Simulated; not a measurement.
The calculation used an electronic-structure code, DFT PBE, scalar-relativistic, plane waves, PAW. Cutoff 420 eV, Γ-centred meshes of about 0.25 Å⁻¹ or finer for metals and 0.3 Å⁻¹ for insulators (2π included), Gaussian smearing. No spin polarisation.

Relaxed structures of Ca₃Y₂, with energies over the first row. Coordination counts all near atoms (those within 1.25 times the shortest distance at each site; a plus sign parts nearer from farther groups; a slash parts the counts of unlike sites).

```csv
#,form,sites,V (Å³/atom),coordination,ΔE (meV/atom)
1,R-3m,"Ca 6c, 3b; Y 6c",36.6,"Ca 8+6, Y 8+6",0
2,P4/mbm,"Ca 4h, 2a; Y 4g",38.3,"Ca 12/14, Y 11",70
```

A further structure, relaxed alike:

```cif
data_structure
_symmetry_space_group_name_H-M 'P4/nmm:1'
_symmetry_Int_Tables_number 129
_cell_length_a 3.7407
_cell_length_b 3.7407
_cell_length_c 26.9616
_cell_angle_alpha 90.000
_cell_angle_beta 90.000
_cell_angle_gamma 90.000
_cell_volume 377.28
loop_
_atom_site_label
_atom_site_type_symbol
_atom_site_symmetry_multiplicity
_atom_site_Wyckoff_symbol
_atom_site_fract_x
_atom_site_fract_y
_atom_site_fract_z
_atom_site_occupancy
Ca1 Ca 2 c 0.50000 0.00000 0.05494 1
Ca2 Ca 2 c 0.50000 0.00000 0.25026 1
Ca3 Ca 2 c 0.50000 0.00000 0.64059 1
Y1 Y 2 c 0.50000 0.00000 0.45809 1
Y2 Y 2 c 0.50000 0.00000 0.84748 1
```

**Question.** Place it among the others.

**Answer.** It is the lowest, 56 meV/atom below row 1, with space group P4/nmm (No. 129) and 37.7 Å³/atom. Counting all near atoms, this cell has Ca 12, Y 12 and row 1 has Ca 8+6, Y 8+6. Around Ca on its first site lie 4 Y at 3.73 Å, 4 Ca at 3.74 Å and 4 Ca at 3.97 Å; around Ca on its second site lie 4 Y at 3.73 Å and 8 Ca at 3.74–3.96 Å; Ca on its third site is surrounded by 8 Ca at 3.74–3.96 Å and 4 Y at 3.75 Å; around Y on its first site lie 4 Y at 3.48 Å, 4 Y at 3.74 Å and 4 Ca at 3.75 Å; 1 more site not described.

Even the lowest cell shown lies +0.09 eV/atom against the elements' standard structures at this level. With atoms moved at random, row 1 and the further cell came back. Row 2 had no clear such test and can be a saddle point. Some types were kept out of the candidates beforehand, so the set may lack a known form.

Wall times, where recorded: PBE cell relaxation (3 runs, 5 to 10 atoms), 36 s to 3.8 min each on one thread; PBE phonon run, 26 min on 3 threads. They ran on Intel Xeon Platinum 8488C (Sapphire Rapids). Launch command of the longest: `dft run input.yaml --threads 3 --pin off --max-ram 7680MiB --backend cpu --events-out ev --progress --plain --runs-dir out`. Each time covers all that its run computed. The hosts were shared, and the program was a development build.
